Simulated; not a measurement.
# InCl: computed DOS

Space group P6_3mc (No. 186). a = 5.441 Å, b = 5.441 Å, c = 6.421 Å, α = 90.00°, β = 90.00°, γ = 120.00°
```tsv
atom	site	symmetry	x	y	z
In	2b	3m.	0.3333	0.6667	0.9387
Cl	2b	3m.	0.3333	0.6667	0.4373
```

The runs use the primitive cell with vectors (5.441, 0.000, 0.000), (-2.721, 4.712, 0.000), (0.000, 0.000, 6.421) Å, to which the k mesh refers.

The structure comes from a relaxation in the same program, started in the wurtzite type, and has space group P6_3mc. Whether it is a known phase or the ground state wasn't checked.

No spin–orbit coupling, which matters for the heavy atoms here.

These are results of DFT, PBE, all-electron LAPW, scalar-relativistic, not measurements.

Sampling and basis: a Γ-centred 9×9×5 k mesh, Fermi–Dirac smearing of 0.08 eV, basis error target 0.5 meV/atom, no spin polarisation.

States per eV and cell, averaged over 0.4 eV, from -4.6 to 5.2 eV, with energies (bin centres) from the valence-band top; empty bins are left out. The partial columns, the largest 3 alone, are projections on Löwdin-orthogonalised atomic shells (those that the program's projection atoms carry: the occupied ones and, for some elements, an empty d or f shell; other empty shells have no column), summed over atoms of an element. Weights on diffuse s and p shells depend on that basis and aren't pure angular character.

```json
{"E (eV)": "-4.5", "total": "2.33", "Cl 3p": "1.07", "In 5p": "0.05", "In 5s": "1.20"}
{"E (eV)": "-4.1", "total": "5.90", "Cl 3p": "2.60", "In 5p": "0.24", "In 5s": "2.99"}
{"E (eV)": "-3.7", "total": "1.56", "Cl 3p": "0.66", "In 5p": "0.09", "In 5s": "0.77"}
{"E (eV)": "-3.3", "total": "0.50", "Cl 3p": "0.30", "In 5p": "0.08", "In 5s": "0.11"}
{"E (eV)": "-2.9", "total": "6.78", "Cl 3p": "5.55", "In 5p": "1.14", "In 5s": "0.06"}
{"E (eV)": "-2.5", "total": "10.85", "Cl 3p": "9.93", "In 5p": "0.84", "In 5s": "0.03"}
{"E (eV)": "-2.1", "total": "2.19", "Cl 3p": "2.09", "In 5p": "0.05", "In 5s": "0.03"}
{"E (eV)": "-1.7", "total": "0.54", "Cl 3p": "0.28", "In 5p": "0.03", "In 5s": "0.22"}
{"E (eV)": "-1.3", "total": "1.34", "Cl 3p": "0.67", "In 5p": "0.08", "In 5s": "0.57"}
{"E (eV)": "-0.9", "total": "3.74", "Cl 3p": "1.86", "In 5p": "0.19", "In 5s": "1.63"}
{"E (eV)": "-0.5", "total": "3.56", "Cl 3p": "1.75", "In 5p": "0.17", "In 5s": "1.59"}
{"E (eV)": "-0.1", "total": "0.71", "Cl 3p": "0.35", "In 5p": "0.02", "In 5s": "0.33"}
{"E (eV)": "2.7", "total": "3.01", "Cl 3p": "0.18", "In 5p": "2.47", "In 5s": "0.07"}
{"E (eV)": "3.1", "total": "3.99", "Cl 3p": "0.28", "In 5p": "3.24", "In 5s": "0.14"}
{"E (eV)": "3.5", "total": "2.42", "Cl 3p": "0.14", "In 5p": "2.03", "In 5s": "0.07"}
{"E (eV)": "3.9", "total": "3.67", "Cl 3p": "0.33", "In 5p": "3.14", "In 5s": "0.02"}
{"E (eV)": "4.3", "total": "8.47", "Cl 3p": "0.90", "In 5p": "7.20", "In 5s": "0.02"}
{"E (eV)": "4.7", "total": "6.65", "Cl 3p": "0.67", "In 5p": "5.65", "In 5s": "0.01"}
{"E (eV)": "5.1", "total": "1.50", "Cl 3p": "0.11", "In 5p": "1.29", "In 5s": "0.01"}
```

Cost: the run behind this (4 atoms in its input) took 85 s of wall time on one thread (processor not recorded). The program was a development build.
